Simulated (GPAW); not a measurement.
# CuO (P6_3mc) in GPAW: notebook

Aim: see how the results for CuO move with the level of theory and the settings. Levels: PBE, PBE+U. Tasks: single point.

All numbers are computed with GPAW 26.7.0; they aren't measurements. Logs are shortened: lines on timing, memory, paths and dates and some standing lists are left out, and cuts for length are marked. The log counts tension as positive stress, the text compression.

### Step 1. The crystal as given

The structure is hexagonal, space group P6_3mc (No. 186). The conventional cell has a = 3.288 Å, b = 3.288 Å, c = 5.385 Å, α = 90.00°, β = 90.00°, γ = 120.00°. Cu (site symmetry 3m) has 4 O at 2.01 to 2.02 Å as nearest neighbours. O (site symmetry 3m) has 4 Cu at 2.01 to 2.02 Å as nearest neighbours.

Measurements of this composition are mostly on another form, of space group No. 15.

### Step 2. Single point, PBE

The input, run.py:

```python
from ase import Atoms
from ase.dft.bandgap import bandgap
from ase.io import write
from ase.units import Bohr, GPa
from gpaw import GPAW, PW
from gpaw.elf import elf_from_dft_calculation

atoms = Atoms(['Cu', 'Cu', 'O', 'O'],
              cell=[[3.2880244267, 0.0, 0.0],
                    [-1.6440122134, 2.8475126818, 0.0],
                    [0.0, 0.0, 5.38502486]],
              scaled_positions=[[0.6666666667, 0.3333333333, 0.0],
                                [0.3333333333, 0.6666666667, 0.5],
                                [0.6666666667, 0.3333333333, 0.6252],
                                [0.3333333333, 0.6666666667, 0.1252]],
              pbc=True)

calc = GPAW(mode=PW(800),
            xc='PBE',
            kpts={'size': (9, 9, 5), 'gamma': True},
            occupations={'name': 'fermi-dirac', 'width': 0.05},
            nbands=33,
            convergence={'density': 1e-05, 'energy': 1e-05},
            maxiter=150,
            txt='gpaw.txt')
atoms.calc = calc
energy = atoms.get_potential_energy()
forces = atoms.get_forces()
stress = atoms.get_stress()
calc.write('gs.gpw')
write('result.traj', atoms)
print(f'Energy: {energy:.6f} eV')
print('Forces (eV/A):')
print(forces.round(4))
print('Stress (GPa):', (stress / GPa).round(3))
print('Fermi level:', round(calc.get_fermi_level(), 4), 'eV')
print(f'Gap: {bandgap(calc)[0]:.4f} eV, direct: {bandgap(calc, direct=True)[0]:.4f} eV')

# fields on the real-space grid
write('density.cube', atoms, data=calc.get_pseudo_density() * Bohr**3)
write('potential.cube', atoms, data=calc.get_electrostatic_potential())
write('elf.cube', atoms, data=elf_from_dft_calculation(calc).data)
```

Potentials or basis: GPAW PAW data sets (gpaw-data 1.2.1), pw.

On the command line:

```console
OMP_NUM_THREADS=1 python run.py
```

gpaw.txt:

```text
__  _  _
 | _ |_)|_||  |
 |__||  | ||/\| - 26.7.0

Input parameters:
  mode=PW(ecut=800.0),
  convergence={'density': 1e-05, 'energy': 1e-05},
  kpts=MonkhorstPack(size=(9, 9, 5), gamma=True),
  maxiter=150,
  nbands=33,
  occupations=Occupations(name='fermi-dirac', width=0.05),
  xc=XC(name='PBE')

Diagonalizing LCAO Hamiltonian
Converting LCAO to pw mode

        Cu O

        O
           Cu

Atoms  # Å, Bohr magnetons
|   | symbol |         x |        y |        z |    initial magnetic moments |
|---|--------|-----------|----------|----------|-----------------------------|
| 0 |     Cu |  1.644012 | 0.949171 | 0.000000 | ( 0.0000,  0.0000,  0.0000) |
| 1 |     Cu | -0.000000 | 1.898342 | 2.692512 | ( 0.0000,  0.0000,  0.0000) |
| 2 |      O |  1.644012 | 0.949171 | 3.366718 | ( 0.0000,  0.0000,  0.0000) |
| 3 |      O | -0.000000 | 1.898342 | 0.674205 | ( 0.0000,  0.0000,  0.0000) |

Unit cell  # Å
| periodic |         x |        y |        z |  lengths |     angles |
|----------|-----------|----------|----------|----------|------------|
|      yes |  3.288024 | 0.000000 | 0.000000 | 3.288024 |  90.000000 |
|      yes | -1.644012 | 2.847513 | 0.000000 | 3.288024 |  90.000000 |
|      yes |  0.000000 | 0.000000 | 5.385025 | 5.385025 | 120.000000 |

Number of symmetries: 6
Symmetry operations  # r_c * U_cc + t_c -> r_c
|   | kind |            matrix            |
|---|------|------------------------------|
| 0 |  σ   |  1, 1, 0,  0,-1, 0,  0, 0, 1 |
| 1 |  E   |  1, 0, 0,  0, 1, 0,  0, 0, 1 |
| 2 |  C3  |  0, 1, 0, -1,-1, 0,  0, 0, 1 |
| 3 |  σ   |  0,-1, 0, -1, 0, 0,  0, 0, 1 |
| 4 |  σ   | -1, 0, 0,  1, 1, 0,  0, 0, 1 |
| 5 |  C3  | -1,-1, 0,  1, 0, 0,  0, 0, 1 |

BZ-sampling:
  Number of BZ points: 405
  Number of IBZ points: 50

  Monkhorst-Pack size: [9, 9, 5]
  Monkhorst-Pack shift: [0, 0, 0]

K-points  # in reciprocal-cell coordinates
|     |                                coordinates |     weight |
|-----|--------------------------------------------|------------|
|   0 | (  0.00000000,   0.00000000,   0.00000000) | 0.00246914 |
|   1 | (  0.00000000,   0.00000000,   0.20000000) | 0.00493827 |
|   2 | (  0.00000000,   0.00000000,   0.40000000) | 0.00493827 |
|   3 | (  0.11111111,   0.00000000,  -0.40000000) | 0.01481481 |
|   4 | (  0.11111111,   0.00000000,  -0.20000000) | 0.01481481 |
|   5 | (  0.11111111,   0.00000000,   0.00000000) | 0.01481481 |
|   6 | (  0.11111111,   0.00000000,   0.20000000) | 0.01481481 |
|   7 | (  0.11111111,   0.00000000,   0.40000000) | 0.01481481 |
|   8 | (  0.22222222,  -0.11111111,   0.00000000) | 0.01481481 |
|   9 | (  0.22222222,  -0.11111111,   0.20000000) | 0.02962963 |
| ... |                                            |            |
|  49 | (  0.44444444,   0.44444444,   0.40000000) | 0.02962963 |

Plane wave coefficients: 2621
Cutoff: 800.0 eV

Spin-components: 1 (collinear spins)
Bands:           33
Projectors:      22
Spin-degeneracy: 2
Datatype:        complex128

Parallelization:
  kpt:    1
  domain: 1
  band:   1

Density:
  Valence electrons: 34.0
  Components: 1
  Grid points: [24 24 36]
  Charge: 0.0  # |e|

Potential:
  Grid points: [24 24 36]

species:
  Cu:
    name:    Copper
    Z:       29.0
    valence: 11
    core:    18
    charge:  0.0  # [|e|]
    compensation charges:
      type: gauss
      rc: 0.33  # [Å]
      lmax: 2
    cutoffs:
      filter: 2.06  # [Å]
      core: 2.43  # [Å]
    projectors
    | kind |    occ | energy [eV] | rcut [Å] |
    |------|--------|-------------|----------|
    |   4s |  1.000 |      -4.609 |    1.164 |
    |   4p |  0.000 |      -0.698 |    1.164 |
    |   3d | 10.000 |      -5.039 |    1.058 |
    |    s |        |      22.603 |    1.164 |
    |    p |        |      26.513 |    1.164 |
    |    d |        |      22.172 |    1.058 |

    Using partial waves for Cu as LCAO basis

  O:
    name:    Oxygen
    Z:       8.0
    valence: 6
    core:    2
    charge:  0.0  # [|e|]
    compensation charges:
      type: gauss
      rc: 0.21  # [Å]
      lmax: 2
    cutoffs:
      filter: 1.17  # [Å]
      core: 0.83  # [Å]
    projectors
    | kind |    occ | energy [eV] | rcut [Å] |
    |------|--------|-------------|----------|
    |   2s |  2.000 |     -23.961 |    0.688 |
    |   2p |  4.000 |      -9.029 |    0.598 |
    |    s |        |       3.251 |    0.688 |
    |    p |        |      18.182 |    0.598 |
    |    d |        |       0.000 |    0.619 |

    Using partial waves for O as LCAO basis

Reference energy: -94124.608285  # eV

eigensolver:
  PPCG
  Converge bands: occupied
  niter=2

density mixing:
  MSR1-Mixer
  Pratt-step length: 0.05
  Maximum mixing coefficient: 0.75
  Old densities: 10
  SVD Regularization: 0.005
  Good broyden scale: 1.0
  Trust region scale: 1.0
  Backstep threshold: 4.0
  History deletion threshold: 6.0
  Fourier metric: weight=20.0, sigma=0.015

occupation numbers:
  Fermi-Dirac:
    width: 0.0500  # eV

poisson solver:
  ecut: 6400.0  # eV

xc functional:
  name: PBE with 2 nearest neighbor stencil

convergence criteria:
- Maximum integral of absolute [dens]ity change: 1e-05 electrons / valence electron
- Maximum [total energy] change in last 3 cyles: 1e-05 eV / valence electron
- Maximum integral of absolute [eigenst]ate change: 4e-08 eV^2 / valence electron
maximum number of iterations: 150

SCF iterations
|iter     | |      energy | eigst |  dens |
|---------|-|-------------|-------|-------|
|iter:   1| |  -25.320348 | +0.20 |       |
|iter:   2| |  -22.764001 | -1.71 | -0.88 |
|iter:   3| |  -19.351804 | -1.11 | -0.96 |
|iter:   4| |  -19.311858 | -3.40 | -1.57 |
|iter:   5| |  -19.738719 | -2.56 | -1.70 |
|iter:   6| |  -19.281109 | -2.76 | -1.34 |
|iter:   7| |  -19.276401 | -4.14 | -2.08 |
|iter:   8| |  -19.276281 | -5.05 | -2.74 |
|iter:   9| |  -19.276354c| -5.32 | -2.95 |
|iter:  10| |  -19.276331c| -5.65 | -3.17 |
|iter:  11| |  -19.276303c| -6.39 | -3.56 |
|iter:  12| |  -19.276306c| -7.94c| -4.30 |
|iter:  13| |  -19.276306c| -8.15c| -4.98 |
|iter:  14| |  -19.276306c| -8.19c| -5.35c|

Converged in 14 steps
Energy contributions relative to reference atoms: (reference = -94124.608285)

Energy contributions:
  Kinetic:          -9.905753
  Coulomb:           1.600033
  Zero:              0.610497
  External:          0.000000
  Xc:              -11.555822
  Entropy:          -0.050520
  Spinorbit:         0.000000
  ----------------------------
  Free energy:     -19.301566
  Extrapolated:    -19.276306

dipole moment: (0.000001, -0.000001, -12.862658)  # |e|*Ang

Fermi level: 3.736
Eigenvalues  # (at kpt = [0.000, 0.000, 0.000])
| band index |      eig [eV] | occ [0-2] |
|------------|---------------|-----------|
|          0 |       -14.526 |     2.000 |
|        ... |               |           |
|          5 |        -0.565 |     2.000 |
|          6 |        -0.390 |     2.000 |
|          7 |        -0.390 |     2.000 |
|          8 |         1.790 |     2.000 |
|          9 |         1.790 |     2.000 |
|         10 |         2.052 |     2.000 |
[... 8 lines left out ...]
|         19 |         9.404 |     0.000 |
|         20 |        11.469 |     0.000 |
|        ... |               |           |
|         32 |        25.046 |     0.000 |

No gap
No difference between direct/indirect transitions

Forces  # eV/Ang
|        x |        y |        z |
|----------|----------|----------|
| -0.00000 | -0.00000 | -0.07542 |  # Cu   0
|  0.00000 |  0.00000 | -0.07542 |  # Cu   1
| -0.00000 |  0.00000 |  0.07498 |  # O    2
| -0.00000 |  0.00000 |  0.07497 |  # O    3

Stress tensor  # eV/Ang^3
|        x |         y |         z |
|----------|-----------|-----------|
| 0.052991 |  0.000000 |  0.000000 |
| 0.000000 |  0.052991 | -0.000000 |
| 0.000000 | -0.000000 |  0.044524 |

# Writing to gs.gpw (mode='')
```

stdout:

```text
Energy: -19.276306 eV
Forces (eV/A):
[[-0.     -0.     -0.0754]
 [ 0.      0.     -0.0754]
 [-0.      0.      0.075 ]
 [-0.      0.      0.075 ]]
Stress (GPa): [ 8.49   8.49   7.134 -0.     0.     0.   ]
Fermi level: 3.7355 eV
Gap: 0.0000 eV, direct: 0.0000 eV
```

Run time: 2 min. Hardware: 1 thread of Intel Xeon Platinum 8259CL at 2.50GHz (Skylake/Cascade Lake), shared host; peak memory 0.26 GiB.

Results:

* Free energy: -19.3016 eV
* Pressure: -8.0 GPa
* Largest force: 0.075 eV/Å
* Band gap on the k mesh: none (metal or under the smearing width)

Forces in eV/Å, atoms in the order of the input:
```
Cu   0.000  0.000 -0.075
Cu   0.000  0.000 -0.075
O    0.000  0.000  0.075
O    0.000  0.000  0.075
```

Stress tensor (GPa, compression positive):
```
-8.49  0.00  0.00
 0.00 -8.49  0.00
 0.00  0.00 -7.13
```

Caveat: with this Cu data set, volumes or pressures lay over 1.5 % or 2 GPa off other programs in two to four cells of ten; the run has no spin polarisation; semilocal functionals often make such compounds metallic where correlation or magnetic order opens a gap, which also shifts bond lengths. With open d or f shells a metallic result of PBE can be an artefact of self-interaction; +U or a hybrid may open a gap.

### Step 3. Single point, PBE+U

run.py, as its differences from that of step 2:

```diff
@@ -3,5 +3,4 @@
 from ase.io import write
-from ase.units import Bohr, GPa
+from ase.units import GPa
 from gpaw import GPAW, PW
-from gpaw.elf import elf_from_dft_calculation
 
@@ -21,2 +20,3 @@
             occupations={'name': 'fermi-dirac', 'width': 0.05},
+            setups={'Cu': ':d,1.0'},
             nbands=33,
@@ -37,6 +37 @@
 print(f'Gap: {bandgap(calc)[0]:.4f} eV, direct: {bandgap(calc, direct=True)[0]:.4f} eV')
-
-# fields on the real-space grid
-write('density.cube', atoms, data=calc.get_pseudo_density() * Bohr**3)
-write('potential.cube', atoms, data=calc.get_electrostatic_potential())
-write('elf.cube', atoms, data=elf_from_dft_calculation(calc).data)
```

Potentials or basis: GPAW PAW data sets (gpaw-data 1.2.1), pw.

On the command line:

```console
OMP_NUM_THREADS=1 python run.py
```

gpaw.txt:

```text
__  _  _
 | _ |_)|_||  |
 |__||  | ||/\| - 26.7.0

Input parameters:
  mode=PW(ecut=800.0),
  convergence={'density': 1e-05, 'energy': 1e-05},
  kpts=MonkhorstPack(size=(9, 9, 5), gamma=True),
  maxiter=150,
  nbands=33,
  occupations=Occupations(name='fermi-dirac', width=0.05),
  setups={'Cu': ':d,1.0'},
  xc=XC(name='PBE')

Diagonalizing LCAO Hamiltonian
Converting LCAO to pw mode

        Cu O

        O
           Cu

Atoms  # Å, Bohr magnetons
|   | symbol |         x |        y |        z |    initial magnetic moments |
|---|--------|-----------|----------|----------|-----------------------------|
| 0 |     Cu |  1.644012 | 0.949171 | 0.000000 | ( 0.0000,  0.0000,  0.0000) |
| 1 |     Cu | -0.000000 | 1.898342 | 2.692512 | ( 0.0000,  0.0000,  0.0000) |
| 2 |      O |  1.644012 | 0.949171 | 3.366718 | ( 0.0000,  0.0000,  0.0000) |
| 3 |      O | -0.000000 | 1.898342 | 0.674205 | ( 0.0000,  0.0000,  0.0000) |

Unit cell  # Å
| periodic |         x |        y |        z |  lengths |     angles |
|----------|-----------|----------|----------|----------|------------|
|      yes |  3.288024 | 0.000000 | 0.000000 | 3.288024 |  90.000000 |
|      yes | -1.644012 | 2.847513 | 0.000000 | 3.288024 |  90.000000 |
|      yes |  0.000000 | 0.000000 | 5.385025 | 5.385025 | 120.000000 |

Number of symmetries: 6
Symmetry operations  # r_c * U_cc + t_c -> r_c
|   | kind |            matrix            |
|---|------|------------------------------|
| 0 |  σ   |  1, 1, 0,  0,-1, 0,  0, 0, 1 |
| 1 |  E   |  1, 0, 0,  0, 1, 0,  0, 0, 1 |
| 2 |  C3  |  0, 1, 0, -1,-1, 0,  0, 0, 1 |
| 3 |  σ   |  0,-1, 0, -1, 0, 0,  0, 0, 1 |
| 4 |  σ   | -1, 0, 0,  1, 1, 0,  0, 0, 1 |
[... 140 lines left out ...]
|iter:   2| |  -22.130898 | -1.79 | -0.89 |
|iter:   3| |  -19.065653 | -1.15 | -0.97 |
|iter:   4| |  -19.021341 | -3.20 | -1.57 |
|iter:   5| |  -19.454065 | -2.56 | -1.71 |
|iter:   6| |  -18.995627 | -2.78 | -1.34 |
|iter:   7| |  -18.991577 | -4.09 | -2.14 |
|iter:   8| |  -18.991565 | -5.59 | -2.82 |
|iter:   9| |  -18.991588c| -5.54 | -3.01 |
|iter:  10| |  -18.991613c| -5.85 | -3.24 |
|iter:  11| |  -18.991595c| -6.66 | -3.64 |
|iter:  12| |  -18.991597c| -8.33c| -4.41 |
|iter:  13| |  -18.991596c| -7.76c| -4.92 |
|iter:  14| |  -18.991596c| -8.66c| -5.37c|

Converged in 14 steps
Energy contributions relative to reference atoms: (reference = -94124.608285)

Energy contributions:
  Kinetic:          -2.288694
  Coulomb:          -5.016812
  Zero:              0.581550
  External:          0.000000
  Xc:              -12.243030
  Entropy:          -0.049221
  Spinorbit:         0.000000
  ----------------------------
  Free energy:     -19.016206
  Extrapolated:    -18.991596

dipole moment: (-0.000000, -0.000000, -12.818425)  # |e|*Ang

Fermi level: 3.598
Eigenvalues  # (at kpt = [0.000, 0.000, 0.000])
| band index |      eig [eV] | occ [0-2] |
|------------|---------------|-----------|
|          0 |       -14.562 |     2.000 |
|        ... |               |           |
|          5 |        -0.691 |     2.000 |
|          6 |        -0.510 |     2.000 |
|          7 |        -0.510 |     2.000 |
|          8 |         1.523 |     2.000 |
|          9 |         1.523 |     2.000 |
|         10 |         1.795 |     2.000 |
[... 8 lines left out ...]
|         19 |         9.431 |     0.000 |
|         20 |        11.454 |     0.000 |
|        ... |               |           |
|         32 |        25.075 |     0.000 |

No gap
No difference between direct/indirect transitions

Forces  # eV/Ang
|       x |        y |        z |
|---------|----------|----------|
| 0.00000 | -0.00000 | -0.06748 |  # Cu   0
| 0.00000 | -0.00000 | -0.06751 |  # Cu   1
| 0.00000 |  0.00000 |  0.06707 |  # O    2
| 0.00000 |  0.00000 |  0.06701 |  # O    3

Stress tensor  # eV/Ang^3
|        x |         y |         z |
|----------|-----------|-----------|
| 0.052909 |  0.000000 |  0.000000 |
| 0.000000 |  0.052909 | -0.000000 |
| 0.000000 | -0.000000 |  0.043747 |

# Writing to gs.gpw (mode='')
```

stdout:

```text
Energy: -18.991596 eV
Forces (eV/A):
[[ 0.     -0.     -0.0675]
 [ 0.     -0.     -0.0675]
 [ 0.      0.      0.0671]
 [ 0.      0.      0.067 ]]
Stress (GPa): [ 8.477  8.477  7.009 -0.     0.     0.   ]
Fermi level: 3.5982 eV
Gap: 0.0000 eV, direct: 0.0000 eV
```

It took 2 min on 1 thread of Intel Xeon Platinum 8259CL at 2.50GHz (Skylake/Cascade Lake), shared host; peak memory 0.26 GiB.

Results:

* Free energy: -19.0162 eV
* Pressure: -8.0 GPa
* Largest force: 0.068 eV/Å
* Band gap on the k mesh: none (metal or under the smearing width)

Forces on the atoms (eV/Å):
```
Cu   0.000  0.000 -0.067
Cu   0.000  0.000 -0.068
O    0.000  0.000  0.067
O    0.000  0.000  0.067
```

Stress tensor (GPa, compression positive):
```
-8.48  0.00  0.00
 0.00 -8.48  0.00
 0.00  0.00 -7.01
```

Caveat: with this Cu data set, volumes or pressures lay over 1.5 % or 2 GPa off other programs in two to four cells of ten; the run has no spin polarisation; U without spin polarisation on a metal has little footing.

### Step 4. Single point, PBE+U

run.py, as its differences from that of step 3:

```diff
@@ -20,3 +20,3 @@
             occupations={'name': 'fermi-dirac', 'width': 0.05},
-            setups={'Cu': ':d,1.0'},
+            setups={'Cu': ':d,2.0'},
             nbands=33,
```

On the command line:

```console
OMP_NUM_THREADS=1 python run.py
```

Wall time 1.9 min (1 thread of Intel Xeon Platinum 8259CL at 2.50GHz (Skylake/Cascade Lake), shared host); peak memory 0.26 GiB.

The run converged. Its results:

```yaml
Free_energy: -18.7590 eV
Pressure: -7.9 GPa
Largest_force: 0.059 eV/Å
Band_gap_on_the_k_mesh: none (metal or under the smearing width)
```

Forces in eV/Å, atoms in the order of the input:
```
Cu   0.000  0.000 -0.059
Cu   0.000  0.000 -0.059
O    0.000  0.000  0.058
O    0.000  0.000  0.058
```

Stress tensor (GPa, compression positive):
```
-8.45  0.00  0.00
 0.00 -8.45  0.00
 0.00  0.00 -6.85
```

Levels at points of the mesh, in eV from the Fermi level:
| k point | band 15 | band 16 | band 17 | band 18 | band 19 | band 20 | band 21 | band 22 |
| --- | --- | --- | --- | --- | --- | --- | --- | --- |
| (0.00, 0.00, 0.00) | 0.04 | 0.66 | 0.77 | 0.77 | 1.27 | 6.00 | 7.98 | 13.81 |

Caveat: with this Cu data set, volumes or pressures lay over 1.5 % or 2 GPa off other programs in two to four cells of ten; the run has no spin polarisation; U without spin polarisation on a metal has little footing.

### Step 5. Single point, PBE+U

run.py, as its differences from that of step 4:

```diff
@@ -20,3 +20,3 @@
             occupations={'name': 'fermi-dirac', 'width': 0.05},
-            setups={'Cu': ':d,2.0'},
+            setups={'Cu': ':d,3.0'},
             nbands=33,
```

On the command line:

```console
OMP_NUM_THREADS=1 python run.py
```

Run time: 2.1 min. Hardware: 1 thread of Intel Xeon Platinum 8259CL at 2.50GHz (Skylake/Cascade Lake), shared host; peak memory 0.26 GiB.

Results (log left out):

```
Free energy            : -18.5301 eV
Pressure               : -7.8 GPa
Largest force          : 0.049 eV/Å
Band gap on the k mesh : none (metal or under the smearing width)
```

Forces in eV/Å, atoms in the order of the input:
```
Cu   0.000  0.000 -0.049
Cu   0.000  0.000 -0.049
O    0.000  0.000  0.048
O    0.000  0.000  0.048
```

Stress tensor (GPa, compression positive):
```
-8.40  0.00  0.00
 0.00 -8.40  0.00
 0.00  0.00 -6.67
```

Levels at points of the mesh, in eV from the Fermi level:
```tsv
k point	band 14	band 15	band 16	band 17	band 18	band 19	band 20	band 21	band 22	band 23
(0.00, 0.00, 0.00)	0.04	0.04	0.67	0.79	0.79	1.42	6.16	8.10	13.98	13.98
```

Caveat: with this Cu data set, volumes or pressures lay over 1.5 % or 2 GPa off other programs in two to four cells of ten; the run has no spin polarisation; U without spin polarisation on a metal has little footing.

### Step 6. Overview

| level | U | gap on the mesh (eV) | pressure (GPa) | largest force (eV/Å) |
| --- | --- | --- | --- | --- |
| PBE | - | none | -8.0 | 0.08 |
| PBE+U | Cu d U = 1 eV | none | -8.0 | 0.07 |
| PBE+U | Cu d U = 2 eV | none | -7.9 | 0.06 |
| PBE+U | Cu d U = 3 eV | none | -7.8 | 0.05 |

Alike in all rows: task single point; potentials or basis GPAW PAW data sets (gpaw-data 1.2.1), pw; no spin polarisation; cell as given; k mesh 9 × 9 × 5; cutoff (eV) 800; smearing fermi-dirac 0.05 eV.

Every run on the cell as given and a fine mesh finds a metal.

Caveats: with this Cu data set, volumes or pressures lay over 1.5 % or 2 GPa off other programs in two to four cells of ten; the run has no spin polarisation; U without spin polarisation on a metal has little footing (some runs); semilocal functionals often make such compounds metallic where correlation or magnetic order opens a gap, which also shifts bond lengths (some runs).

Absolute energies hang on the potentials; compare differences alone.
